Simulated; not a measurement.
Rb₂IBr, ordered on the rocksalt lattice (R-3m) with 4 atoms a cell, relaxed with r2SCAN. The symmetry is R-3m (No. 166, trigonal); a = 5.054 Å, c = 24.856 Å in the conventional setting, 45.81 Å³ an atom. Br has 6 Rb at 3.50 Å; I has 6 Rb at 3.66 Å; Rb has 3 Br at 3.50 Å and 3 I at 3.66 Å.

```
Br I Rb
1.0
     2.52676    1.45882    8.28549
    -2.52676    1.45882    8.28549
     0.00000   -2.91765    8.28549
Br I Rb
1 1 2
Direct
  0.00000 0.00000 0.00000
  0.50000 0.50000 0.50000
  0.25574 0.25574 0.25574
  0.74426 0.74426 0.74426
```

4 runs of a PAW code on this cell differ in the functional (and in the settings that go with it). Levels are in eV from each run's valence top; v1 is the last filled band, c1 the first empty one.

Run A, mean stress +0.5 GPa (compression positive):

| point | v4 | v3 | v2 | v1 | c1 | c2 |
| --- | --- | --- | --- | --- | --- | --- |
| Γ | -0.80 | -0.23 | 0.00 | 0.00 | 3.79 | 5.87 |
| T | -0.78 | -0.64 | -0.04 | -0.04 | 4.89 | 5.10 |
| H₂ | -0.84 | -0.53 | -0.48 | -0.37 | 5.92 | 6.08 |
| L | -0.82 | -0.77 | -0.41 | -0.19 | 5.67 | 5.78 |
| S₀ | -0.84 | -0.51 | -0.50 | -0.38 | 5.93 | 6.24 |
| F | -0.83 | -0.57 | -0.34 | -0.18 | 4.97 | 5.89 |

Run B, mean stress +0.2 GPa (compression positive):

| point | v4 | v3 | v2 | v1 | c1 | c2 |
| --- | --- | --- | --- | --- | --- | --- |
| Γ | -0.96 | -0.27 | 0.00 | 0.00 | 5.50 | 7.57 |
| T | -0.93 | -0.67 | -0.04 | -0.04 | 6.63 | 6.83 |
| H₂ | -1.01 | -0.59 | -0.52 | -0.40 | 7.67 | 7.82 |
| L | -0.99 | -0.84 | -0.44 | -0.20 | 7.38 | 7.54 |
| S₀ | -1.01 | -0.57 | -0.55 | -0.40 | 7.67 | 7.99 |
| F | -0.99 | -0.65 | -0.37 | -0.20 | 6.67 | 7.60 |

Run C, mean stress +0.3 GPa (compression positive):

| point | v4 | v3 | v2 | v1 | c1 | c2 |
| --- | --- | --- | --- | --- | --- | --- |
| Γ | -0.94 | -0.27 | 0.00 | 0.00 | 4.80 | 6.85 |
| T | -0.92 | -0.65 | -0.04 | -0.04 | 5.91 | 6.11 |
| H₂ | -0.99 | -0.57 | -0.51 | -0.39 | 6.94 | 7.09 |
| L | -0.97 | -0.81 | -0.42 | -0.20 | 6.66 | 6.80 |
| S₀ | -0.98 | -0.55 | -0.53 | -0.39 | 6.94 | 7.26 |
| F | -0.98 | -0.64 | -0.36 | -0.19 | 5.95 | 6.88 |

Run D, mean stress 0.0 GPa (compression positive):

| point | v4 | v3 | v2 | v1 | c1 | c2 |
| --- | --- | --- | --- | --- | --- | --- |
| Γ | -0.84 | -0.24 | 0.00 | 0.00 | 4.37 | 6.33 |
| T | -0.82 | -0.63 | -0.04 | -0.04 | 5.42 | 5.69 |
| H₂ | -0.89 | -0.54 | -0.48 | -0.38 | 6.35 | 6.54 |
| L | -0.87 | -0.78 | -0.41 | -0.19 | 6.11 | 6.22 |
| S₀ | -0.88 | -0.52 | -0.50 | -0.38 | 6.36 | 6.71 |
| F | -0.87 | -0.59 | -0.35 | -0.18 | 5.38 | 6.35 |

Q: Match the runs to PBE, r2SCAN, HSE06, PBE0.

A: A is PBE, B is PBE0, C is HSE06, D is r2SCAN. In order of the gap: PBE 3.79, r2SCAN 4.37, HSE06 4.80, PBE0 5.50 eV.

No spin polarisation. The prototype was imposed, so other structures may be more stable.

Spin-orbit coupling is left out, which matters wherever the heavy atoms make up the band edges.

The program warns that its thresholds are loose for a hybrid's stress.

Wall time of the runs with 4 atoms in the input: PBE band structure, 14 s; r2SCAN single point, 19 s; PBE relaxation, 46 s; r2SCAN relaxation, 78 s; HSE06 single point, 15 min; PBE0 single point, 16 min. They ran on 2 threads of Intel Xeon at 2.7 GHz. Launch command: `dft run input.yaml --threads 2 --pin off --max-ram 2211MiB --backend cpu --events-out ev --progress --plain --runs-dir out`. Each time covers all that its run computed. The hosts were shared, and the program was a development build.
